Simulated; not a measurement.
Recipe of this trial structure of AlAs4: species swapped into a database cell of Sn4Pd (Ccce, No. 68), with As on the Sn sites and Al on the Pd sites. Lengths were set from tabulated atomic sizes, so they are only a guess.

```yaml
crystal:
  lattice:
    - [3.09031, -5.54958, 0.00000]
    - [3.09031, 5.54958, 0.00000]
    - [0.00000, 0.00000, 6.16214]
  atoms:
    - { symbol: Al, position: [0.50000, 0.50000, 0.00000] }
    - { symbol: Al, position: [0.00000, 0.00000, 0.50000] }
    - { symbol: As, position: [0.20292, 0.45532, 0.33032] }
    - { symbol: As, position: [0.54468, 0.79708, 0.66968] }
    - { symbol: As, position: [0.45532, 0.20292, 0.66968] }
    - { symbol: As, position: [0.79708, 0.54468, 0.33032] }
    - { symbol: As, position: [0.95532, 0.70292, 0.83032] }
    - { symbol: As, position: [0.29708, 0.04468, 0.16968] }
    - { symbol: As, position: [0.70292, 0.95532, 0.16968] }
    - { symbol: As, position: [0.04468, 0.29708, 0.83032] }
```

All numbers below come from DFT PBE, scalar-relativistic, plane waves, PAW. Cutoff 420 eV, Gaussian smearing, Γ-centred meshes. Cell and atoms relax first on a coarse mesh, the cell is then made exact in the group found at 0.06 to 0.08 Å, and last on a converged mesh; the steps can't lower the symmetry of their start. No spin polarisation.

A guess keeps its type if space group and coordination stay and the shape of the cell changes little (axis ratios within about 15 %, angles within 6°); the volume may change.

Q: Will the relaxed cell still be of the starting type?

A: It doesn't keep its type. The symmetry stays Ccce (No. 68). The volume per atom grows by 10.4 %, from 21.1 to 23.3 Å³. The shortest distance goes from 2.68 Å (Al–As) to 2.45 Å (As–As). Counting neighbours within 15 % of an atom's shortest distance, the start has Al 8, As 4 and the end Al 4, As 3. In detail, at the end Al is surrounded by 4 As at 2.53 Å; around As lie 2 As at 2.45–2.50 Å and 1 Al at 2.53 Å.

```
CELL_PARAMETERS angstrom
2.39371 -5.33022 0.00000
2.39371 5.33022 0.00000
0.00000 0.00000 9.14082
ATOMIC_POSITIONS crystal
Al 0.50000 0.50000 0.00000
Al 0.00000 0.00000 0.50000
As 0.21129 0.50213 0.38584
As 0.49787 0.78871 0.61416
As 0.50213 0.21129 0.61416
As 0.78871 0.49787 0.38584
As 0.00213 0.71129 0.88584
As 0.28871 0.99787 0.11416
As 0.71129 0.00213 0.11416
As 0.99787 0.28871 0.88584
```

The last run used an 8×8×4 mesh (in the run's order of axes) for its 10-atom cell and Gaussian smearing of 0.10 eV. Weakly bound directions are ill-defined at this level, which has no dispersion term. Symmetry constrained the relaxation, so the result can be a saddle point. Another cell of the same search, in P-3m1, lies 83 meV/atom lower, so this cell isn't the stable form at this level.

Time and hardware: 3 of the runs behind this (PBE cell relaxation; inputs of 10 atoms) took 93 s to 13 min of wall time each, on one thread of Arm Neoverse V2. Launch command: `dft run input.yaml --threads 1 --pin off --max-ram 2560MiB --backend cpu --events-out ev --progress --plain --runs-dir out`. The hosts were shared, so the times are rough. The program was a development build.
